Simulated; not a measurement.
**La₄YO: a bulk modulus from differences**

The structure comes from a proposed guess, relaxed at this level; another structure or a mixture of phases may lie lower.

Level of theory: DFT PBE, scalar-relativistic, plane waves, PAW. Plane waves to 420 eV, an 8×8×8 mesh through Γ for the 6-atom cell and 0.10 eV Gaussian smearing; no spin polarisation.

Space group I4/m (No. 87). a = 8.781 Å, b = 8.781 Å, c = 4.710 Å, α = 90.00°, β = 90.00°, γ = 90.00°
```csv
atom,site,symmetry,x,y,z
La,8h,m..,0.2193,0.4046,0.0000
Y,2a,4/m..,0.0000,0.0000,0.0000
O,2b,4/m..,0.0000,0.0000,0.5000
```

The cell was set to several volumes, with shape and atoms relaxed at each where symmetry leaves them free. Pressure is positive in compression, and energies count from the lowest row. No row has a gap on its mesh.

```csv
row,V (Å³/atom),P (GPa),ΔE (meV/atom)
1,26.635,5.79,61.0
2,27.543,?,?
3,28.451,2.60,14.0
4,29.359,1.23,3.3
5,30.267,0.01,0.0
6,31.175,-1.06,3.2
7,32.083,-1.99,12.0
8,33.294,-3.05,31.4
```

**Question.** Find B = −V·ΔP/ΔV from rows 4 and 6 and from rows 1 and 3, and from the two its slope B′ and its value B0 at zero pressure.

**Answer.** Rows 4 and 6 give −(29.359 + 31.175)/2 × (-1.06 − (1.23))/(31.175 − 29.359) = 38.2 GPa at a mean pressure of 0.08 GPa. Rows 1 and 3 give −(26.635 + 28.451)/2 × (2.60 − (5.79))/(28.451 − 26.635) = 48.4 GPa at a mean pressure of 4.20 GPa. So B′ = (48.4 − 38.2)/(4.20 − (0.08)) = 2.48 and B0 = 38.2 − 2.48 × (0.08) = 38.0 GPa. A third-order Birch–Murnaghan fit to all the energies gives B0 = 37.8 GPa and B′ = 3.1.

**Question.** Estimate the pressure and energy of row 2.

**Answer.** From row 5, V0 = 30.267 × (1 + (0.01)/38.0) = 30.275 Å³/atom. Murnaghan's form P = (B0/B′)·[(V0/V)^B′ − 1] gives (38.0/2.48) × [(30.275/27.543)^2.48 − 1] = 4.05 GPa; the computed pressure is 4.12 GPa, so the estimate is off by -0.07 GPa. The work of compression from row 3, with the mean of the two pressures, gives ΔE = 14.0 + (4.05 + 2.60)/2 × (28.451 − 27.543)/160.2 × 1000 = 32.8 meV/atom (1 eV/Å³ = 160.2 GPa); the computed value is 32.9 meV/atom.

The cell is a metal run without spin; a magnetic state may lie lower. All volumes keep the k mesh of the relaxed cell. A later test with randomly moved atoms came back to the same energy, though modes that don't fit the test's cell weren't probed.

Wall times with 6 atoms in the input, where recorded: PBE cell relaxation (2 runs), 21 s to 1.7 min each; PBE fixed-volume relaxation (7 runs), 76 to 97 s each. They ran on one thread of AMD EPYC 9R45 (Zen 5). Launch command: `dft run input.yaml --threads 1 --pin off --max-ram 2560MiB --backend cpu --events-out ev --progress --plain --runs-dir out`. This isn't a like-for-like benchmark. The hosts were shared with other jobs. The program was a development build.
